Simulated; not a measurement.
# TiMo under compression: one row to predict

It was reached by relaxing an invented guess, and it needn't be the stable form of this composition.

All numbers below come from DFT PBE, scalar-relativistic, plane waves, PAW. The final run on the 2-atom cell used 420 eV, a Γ-centred 18×18×10 mesh, 0.10 eV smearing and no spin polarisation.

```
Ti Mo
1.0
     1.58889   -2.33583    0.00000
     1.58889    2.33583    0.00000
     0.00000    0.00000    4.29979
Ti Mo
1 1
Direct
  0.50000 0.50000 0.50000
  0.00000 0.00000 0.00000
```

The cell was set to several volumes, with shape and atoms relaxed at each where symmetry leaves them free. Pressure is positive in compression, and energies count from the lowest row. No row has a gap on its mesh.

| row | V (Å³/atom) | P (GPa) | ΔE (meV/atom) |
| --- | --- | --- | --- |
| 1 | 14.043 | 28.64 | 154.5 |
| 2 | 14.522 | ? | ? |
| 3 | 15.001 | 12.27 | 34.8 |
| 4 | 15.479 | 5.69 | 8.2 |
| 5 | 15.958 | -0.01 | 0.0 |
| 6 | 16.437 | -4.93 | 7.7 |
| 7 | 16.916 | -9.17 | 29.0 |
| 8 | 17.554 | -13.93 | 75.6 |

Question: Find B = −V·ΔP/ΔV from rows 4 and 6 and from rows 1 and 3, and from the two its slope B′ and its value B0 at zero pressure.

Answer: Rows 4 and 6 give −(15.479 + 16.437)/2 × (-4.93 − (5.69))/(16.437 − 15.479) = 176.9 GPa at a mean pressure of 0.38 GPa. Rows 1 and 3 give −(14.043 + 15.001)/2 × (12.27 − (28.64))/(15.001 − 14.043) = 248.1 GPa at a mean pressure of 20.45 GPa. So B′ = (248.1 − 176.9)/(20.45 − (0.38)) = 3.55 and B0 = 176.9 − 3.55 × (0.38) = 175.6 GPa. A third-order Birch–Murnaghan fit to all the energies gives B0 = 176.3 GPa and B′ = 3.8.

Question: Estimate the pressure and energy of row 2.

Answer: From row 5, V0 = 15.958 × (1 + (-0.01)/175.6) = 15.957 Å³/atom. Murnaghan's form P = (B0/B′)·[(V0/V)^B′ − 1] gives (175.6/3.55) × [(15.957/14.522)^3.55 − 1] = 19.65 GPa; the computed pressure is 19.86 GPa, so the estimate is off by -0.21 GPa. The work of compression from row 3, with the mean of the two pressures, gives ΔE = 34.8 + (19.65 + 12.27)/2 × (15.001 − 14.522)/160.2 × 1000 = 82.5 meV/atom (1 eV/Å³ = 160.2 GPa); the computed value is 82.5 meV/atom.

All volumes keep the k mesh of the relaxed cell. A later test with randomly moved atoms came back to the same energy, though modes that don't fit the test's cell weren't probed.

Wall times with 2 atoms in the input, where recorded: PBE fixed-volume relaxation (7 runs), 35 to 59 s each; PBE cell relaxation (2 runs), 15 s to 2 min each. They ran on one thread of Arm Neoverse V1. Launch command: `dft run input.yaml --threads 1 --pin off --max-ram 2560MiB --backend cpu --events-out ev --progress --plain --runs-dir out`. Each time covers all that its run computed. The hosts were shared, and the program was a development build.
